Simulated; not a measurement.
**Energy ranking of In5O structures**

Computed with an electronic-structure code, DFT PBE, scalar-relativistic, plane waves, PAW. All cells share a 420 eV cutoff and Γ-centred k meshes spaced at most about 0.3 Å⁻¹ (about 0.25 or finer for metals, 2π included). Spin is collinear in cells that carry moments; the others ran without spin or lost their moments.

Formation energies are uncorrected and refer to the elements' standard structures at the same level (O₂ as a molecule).

Temperature and zero-point effects are left out. The comparison covers the computed candidates alone. No dispersion correction is applied, so the spacing and binding between layers, chains or molecules are poorly described (P6/mmm at 44.8 Å³/atom), and this can change margins and order among such cells. The magnetic state reached may not be the lowest.

Invented guesses were relaxed alike, and ends that match in structure, energy and magnetic state were merged. ΔE counts from the first row. Coordination counts In atoms around O (those within 1.25 times the shortest such distance or 1.15 times the sum of covalent radii, 1.27 where that leaves under three; a plus sign parts nearer from farther groups; the shortest distance is added where it exceeds 1.18 times the sum of covalent radii). The ends were matched against large subsets of the Crystallography Open Database and the Materials Project, so a missing match doesn't prove that a structure is unreported.

```
#         reached from  type and space group  atoms  Å³/atom       coordination  ΔE (meV/atom)  gap on mesh (eV)           moments  in databases
1          random cell        R-3m (No. 166)      6     24.2     O 6 from 2.7 Å              0              0.00              none      no match
2          random cell      P6/mmm (No. 191)      6     44.8                O 2            151              0.00              none      no match
3          random cell      P6/mmm (No. 191)      6     24.2  O 2+12 from 3.0 Å            213              0.00              none      no match
4   TmCu5 type (F-43m)       F-43m (No. 216)      6     26.3    O 16 from 3.6 Å            409              0.00              none      no match
5  NdIr5 type (P6/mmm)      P6/mmm (No. 191)      6     28.4  O 6+12 from 3.4 Å            466              0.00  parallel, 0.8 μB      no match
```

The lowest: Space group R-3m (No. 166), trigonal, a = 6.797 Å, c = 10.899 Å. Around In on a site of symmetry 2/m lie 2 O at 2.67 Å, 2 In at 2.97 Å and 4 In at 3.40 Å; In on a site of symmetry 3m has 1 In at 2.79 Å and 3 In at 2.97 Å; around O lie 6 In at 2.67 Å. Its energy over the elements is −0.08 eV/atom. Whether it is stable depends on the other phases of the system, which aren't compared here. An observed structure of this formula, if there is one, may be missing.

```cif
data_structure
_symmetry_space_group_name_H-M 'R-3m:H'
_symmetry_Int_Tables_number 166
_cell_length_a 6.7971
_cell_length_b 6.7971
_cell_length_c 10.8991
_cell_angle_alpha 90.000
_cell_angle_beta 90.000
_cell_angle_gamma 120.000
_cell_volume 436.08
loop_
_atom_site_label
_atom_site_type_symbol
_atom_site_symmetry_multiplicity
_atom_site_Wyckoff_symbol
_atom_site_fract_x
_atom_site_fract_y
_atom_site_fract_z
_atom_site_occupancy
In1 In 9 e 0.50000 0.50000 0.00000 1
In2 In 6 c 0.33333 0.66667 0.53848 1
O1 O 3 b 0.33333 0.66667 0.16667 1
```

The second: Space group P6/mmm (No. 191), hexagonal, a = 6.091 Å, c = 8.366 Å. In on a site of symmetry 6mm is surrounded by 1 O at 2.17 Å, 6 In at 3.74 Å, 1 In at 4.02 Å and 1 In at 4.34 Å; around In on a site of symmetry mmm lie 2 O at 3.05 Å, 4 In at 3.05 Å and 4 In at 3.74 Å; O has 2 In at 2.17 Å and 6 In at 3.05 Å. Counting In atoms around O, the first has O 6 from 2.7 Å and the second has O 2. Cells relaxed within their symmetry can be saddle points.

Space group P6/mmm (No. 191). a = 6.091 Å, b = 6.091 Å, c = 8.366 Å, α = 90.00°, β = 90.00°, γ = 120.00°
```json
{"atom": "In", "site": "2e", "symmetry": "6mm", "x": "0.0000", "y": "0.0000", "z": "0.7597"}
{"atom": "In", "site": "3g", "symmetry": "mmm", "x": "0.5000", "y": "0.0000", "z": "0.5000"}
{"atom": "O", "site": "1b", "symmetry": "6/mmm", "x": "0.0000", "y": "0.0000", "z": "0.5000"}
```

Some structure types and database cells were kept out of the candidates from the start, so a known form may be missing.
